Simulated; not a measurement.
**Two states of Fe$_{3}$N**

```xyz
8
Lattice="4.7343 -0.0016 0.0019 -2.3685 4.1003 -0.0050 0.0018 -0.0044 4.4227" Properties=species:S:1:pos:R:3 pbc="T T T"
Fe   -0.7314    1.3955    1.1038
Fe    1.6561    2.7695    1.1140
Fe   -0.7413    4.0823    1.0687
Fe    0.7545    4.0791    3.3273
Fe    0.8083    1.3751    3.2857
Fe   -1.5689    2.7352    3.3233
N     0.0254    0.0266    4.3761
N     0.0016    2.7720    2.2399
```

The numbers come from plane-wave PAW DFT: r2SCAN, 500 eV, 5×5×4 (shifted by 0.5, 0, 0.5 steps) k points, fermi-dirac occupations (width 0.055 eV). Nothing was relaxed. The cell carries a charge of -1 e on a uniform background.

State A: Fe1 up, Fe2 down, Fe3 up, Fe4 down, Fe5 up, Fe6 down (collinear spin). State B: Fe1 up, Fe2 up, Fe3 up, Fe4 up, Fe5 up, Fe6 up (collinear spin).

**Question.** Compare the two self-consistent states.

**Answer.** State B is lower by 119.9 meV an atom at zero smearing; in free energy at this smearing B lies -120.5 meV an atom from A.

```
state  free energy (meV/atom)  largest moment in a small sphere (μB)  net moment (μB/cell)  gap on mesh (eV)  pressure (GPa)  largest force (eV/Å)
    A                   120.5                                   2.35                  0.05             metal             n/a                  0.94
    B                     0.0                                   2.47                 14.39             metal             n/a                  0.85
```

Origin: a strained cell with displaced atoms, so it need not be a known compound. Caveats: semilocal functionals often miss the gap of such magnets; the k mesh is coarse if the cell is a metal; charged cell with a uniform background.

Of two timed runs behind this (inputs of 8 atoms), the shorter took 6.3 min of wall time and the longer 7.9 min, on one thread (processor not recorded). The program was a development build.
